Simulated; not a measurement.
Computed with DFT PBE, scalar-relativistic, plane waves, PAW. Settings: cutoff 420 eV, Γ-centred meshes spaced at most about 0.3 Å⁻¹ (2π included), Gaussian smearing. No spin polarisation.

These are static total energies at zero pressure.

Question: Which of these relaxed structures of ScAl3As4 is the lowest in energy?
A.

```
Sc Al As
1.0
     4.00858    0.00000    0.00000
    -2.00429    3.47154    0.00000
     0.00000    0.00000   13.41200
Sc Al As
1 3 4
Direct
  0.00000 0.00000 0.08572
  0.00000 0.00000 0.31813
  0.66667 0.33333 0.56521
  0.33333 0.66667 0.81230
  0.66667 0.33333 0.23878
  0.00000 0.00000 0.50101
  0.66667 0.33333 0.74812
  0.33333 0.66667 0.99373
```

B.

```
Sc Al As
1.0
     4.08961    0.00000    0.00000
    -2.04480    3.54170    0.00000
     0.00000    0.00000   13.67917
Sc Al As
1 3 4
Direct
  0.00000 0.00000 0.24743
  0.00000 0.00000 0.74822
  0.33333 0.66667 0.98947
  0.33333 0.66667 0.50655
  0.00000 0.00000 0.05066
  0.00000 0.00000 0.56557
  0.33333 0.66667 0.32590
  0.33333 0.66667 0.80700
```

Answer: A. The other, B, lies 33 meV/atom higher. Forms: A P3m1; B P3m1. Counting As atoms around Al and Sc (those within 1.25 times the shortest such distance or 1.15 times the sum of covalent radii, 1.27 where that leaves under three; a plus sign parts nearer from farther groups): A has Sc 3+3, Al 4; B has Sc 4, Al 4. Both come from invented guesses.

Cells relaxed within their symmetry can be saddle points. Some types were kept out of the candidates beforehand, so the set may lack a known form.
